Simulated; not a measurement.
These are results of DFT PBE, scalar-relativistic, plane waves, PAW, not measurements. Settings: cutoff 420 eV, Γ-centred meshes spaced at most about 0.3 Å⁻¹, and about 0.25 Å⁻¹ or finer for metals (2π included), Gaussian smearing. Spin is collinear in cells that carry moments; the others ran without spin or lost their moments.

Temperature and zero-point effects are left out.

Question: Which of these relaxed structures of Ti4Ga is the lowest in energy?
A.
(parallel moments up to 0.6 μB)
```xyz
5
Lattice="-2.9412 2.9412 2.9412 2.9412 -2.9412 2.9412 2.9412 2.9412 -2.9412" Properties=species:S:1:pos:R:3 pbc="T T T"
Ti    1.4706    1.4706    1.4706
Ti    1.4706    1.4706   -1.4706
Ti    1.4706   -1.4706    1.4706
Ti   -1.4706    1.4706    1.4706
Ga    0.0000    0.0000    0.0000
```

B.
(no moments)
```xyz
5
Lattice="3.3361 -4.6350 0.0000 3.3361 4.6350 0.0000 0.0000 0.0000 3.0198" Properties=species:S:1:pos:R:3 pbc="T T T"
Ti    3.3361   -2.5860    1.5099
Ti    1.2883    0.0000    0.0000
Ti    5.3839    0.0000    0.0000
Ti    3.3361    2.5860    1.5099
Ga    3.3361    0.0000    1.5099
```

Answer: B. The other, A, lies 0.43 eV/atom higher. Forms: B Cmmm; A Im-3m. Counting all near atoms (those within 1.25 times the shortest distance at each site; a plus sign parts nearer from farther groups; a slash parts the counts of unlike sites): B has Ti 1+6/3+6, Ga 6+2; A has Ti 2+6, Ga 8. Both come from invented guesses. Even the lowest of the cells shown lies +0.17 eV/atom against the elements.

The magnetic state reached may not be the lowest. Cells relaxed within their symmetry can be saddle points. Some structure types and database cells were kept out of the candidates from the start, so a known form may be missing.
